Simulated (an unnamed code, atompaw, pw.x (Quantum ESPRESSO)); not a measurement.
## pw.x on diamond Os: one setting changed

Potential: PAW, atompaw 4.2.0.5, LDA (PW92); core [Kr] 4d10 4f14, reference 5s2 5p6 5d6 6s2 6p0; waves: 5s (bound): rc 1.90 bohr; 6s (bound): rc 2.20 bohr; 5p (bound): rc 1.85 bohr; 6p (bound, empty): rc 1.90 bohr; 5d (bound): rc 2.20 bohr; 5d channel at 0.05 Ry: rc 2.20 bohr; local part: troulliermartins scheme with l = 3 at -0.5 Ry, radius 2.15 bohr; core correction: smooth core density matched at 1.75 bohr; augmentation: sinc compensation charge, radius 1.75 bohr; PAW radius 2.20 bohr; waves and projectors: custom polynom2 7 10 vanderbiltortho.

The reference run (k-mesh 8³, cutoffs 75/750 Ry, Fermi–Dirac 0.01 Ry, mixing_beta 0.4, conv_thr 1e-9, no spin) gives 0.41 GPa at 20.501 Å³/atom, where all-electron LAPW gives -0.04 GPa. This run, with its own iteration cap, changes degauss to 0, a wrong or extreme entry chosen on purpose.

```
&control
  calculation='scf', prefix='x', pseudo_dir='./', outdir='./tmp', tstress=.true., disk_io='none'
/
&system
  ibrav=0, nat=2, ntyp=1, ecutwfc=75, ecutrho=750, nbnd=26,
  occupations='smearing', smearing='fd', degauss=0
/
&electrons
  conv_thr=1e-09, mixing_beta=0.4, electron_maxstep=70
/
ATOMIC_SPECIES
Os 1.0 Os.UPF
CELL_PARAMETERS angstrom
  0.00000000 2.73689634 2.73689634
  2.73689634 0.00000000 2.73689634
  2.73689634 2.73689634 0.00000000
ATOMIC_POSITIONS crystal
Os 0.0000 0.0000 0.0000
Os 0.2500 0.2500 0.2500
K_POINTS automatic
8 8 8 0 0 0
```

```bash
pw.x < Os.scf.in > Os.scf.out
```

Question: How does the run end?

Answer: It stops with "set_occupations: smearing requires a value for gaussian broadening (degauss)".

```
Error in routine  set_occupations (1):
      smearing requires a value for gaussian broadening (degauss)
```

The run took about 0.5 s on one core of a shared host (AMD EPYC 9R45 96-Core Processor, 96 threads, 376 GiB, load 65).

Quantum ESPRESSO was version 7.5.
